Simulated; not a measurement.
## BaHf2O4 polymorphs, one row open

Level of theory: DFT PBE, scalar-relativistic, plane waves, PAW. All cells share a 420 eV cutoff and Γ-centred k meshes spaced about 0.3 Å⁻¹ or finer (0.25 for metals, 2π included). No spin polarisation.

These are static total energies at zero pressure. Rows are sorted by volume; energies count from the lowest form computed. Coordination counts O atoms around Ba and Hf (those within 1.25 times the shortest such distance or 1.15 times the sum of covalent radii, 1.27 where that leaves under three).

```
row                form    source  atoms  coordination  V (Å³/atom)  gap on mesh (eV)  ΔE (meV/atom)
  1                Cmcm  invented     14    Ba 9, Hf 6         14.1                 0              ?
  2  spinel type, Fd-3m  invented     14    Ba 4, Hf 6         16.0                 0            148
  3                Cmmm  invented      7    Ba 8, Hf 5         16.1                 0              0
  4                P2/m  invented      7    Ba 6, Hf 6         16.3                 0            124
  5              P4/mmm  invented      7    Ba 8, Hf 4         18.3              0.03             45
```

The cell of row 1:

```yaml
crystal:
  lattice:
    - [1.72129, -5.30713, 0.00000]
    - [1.72129, 5.30713, 0.00000]
    - [0.00000, 0.00000, 10.82944]
  atoms:
    - { symbol: Ba, position: [0.38622, 0.61378, 0.25000] }
    - { symbol: Ba, position: [0.61378, 0.38622, 0.75000] }
    - { symbol: Hf, position: [0.87569, 0.12431, 0.56161] }
    - { symbol: Hf, position: [0.87569, 0.12431, 0.93839] }
    - { symbol: Hf, position: [0.12431, 0.87569, 0.43839] }
    - { symbol: Hf, position: [0.12431, 0.87569, 0.06161] }
    - { symbol: O, position: [0.91708, 0.08292, 0.75000] }
    - { symbol: O, position: [0.08292, 0.91708, 0.25000] }
    - { symbol: O, position: [0.50000, 0.50000, 0.00000] }
    - { symbol: O, position: [0.50000, 0.50000, 0.50000] }
    - { symbol: O, position: [0.75053, 0.24947, 0.09566] }
    - { symbol: O, position: [0.24947, 0.75053, 0.59566] }
    - { symbol: O, position: [0.24947, 0.75053, 0.90434] }
    - { symbol: O, position: [0.75053, 0.24947, 0.40434] }
```

Q: Estimate the missing energy, and say where the row ranks.

A: 66 meV/atom, which puts it above row 5 and below row 4. Counting O atoms around Ba and Hf, row 1 has Ba 9, Hf 6 and the lowest form (row 3) has Ba 8, Hf 5.

An observed structure of this formula, if there is one, may be missing.

For metals, differences of a few meV/atom aren't resolved. Spin–orbit coupling, which can matter for Hf, is left out. Cells relaxed within their symmetry can be saddle points. Some types were kept out of the candidates beforehand, so the set may lack a known form.

The energies follow the surroundings of Ba more closely than the density. The two forms with the fewest oxygens around Ba, spinel and P2/m, lie highest, as expected for a large, strongly electropositive cation that fits poorly in a small site, above all the tetrahedral site of spinel. The relation isn't monotonic: Cmcm has the highest Ba coordination and the smallest volume, yet is placed above both eight-coordinate forms. Its compactness should nevertheless favour it under pressure.

Full oxygen octahedra around Hf evidently don't secure a low energy either. The formula implies Hf(III), with one d electron left per Hf, which accounts for the metallic or nearly metallic character. In the Cmmm and P4/mmm forms, fewer oxygen neighbours may leave Hf d orbitals free for Hf–Hf bonding, offsetting some of the lost Hf–O bonding. The tiny gap of P4/mmm doesn't establish a semiconductor. Nor does the ranking show that any form would survive disproportionation into Hf(IV) oxides and a more reduced, Hf-rich phase.

Wall-clock times, where recorded: PBE cell relaxation (10 runs, 7 to 14 atoms), 37 s to 14 min each on one thread; PBE phonon run, 7 min on 3 threads. They ran on Intel Xeon Platinum 8259CL (Skylake/Cascade Lake). Launch command of the longest: `dft run input.yaml --threads 1 --pin off --max-ram 2560MiB --backend cpu --events-out ev --progress --plain --runs-dir out`. Each time covers all that its run computed. The hosts were shared, so the times are rough. The program was a development build.
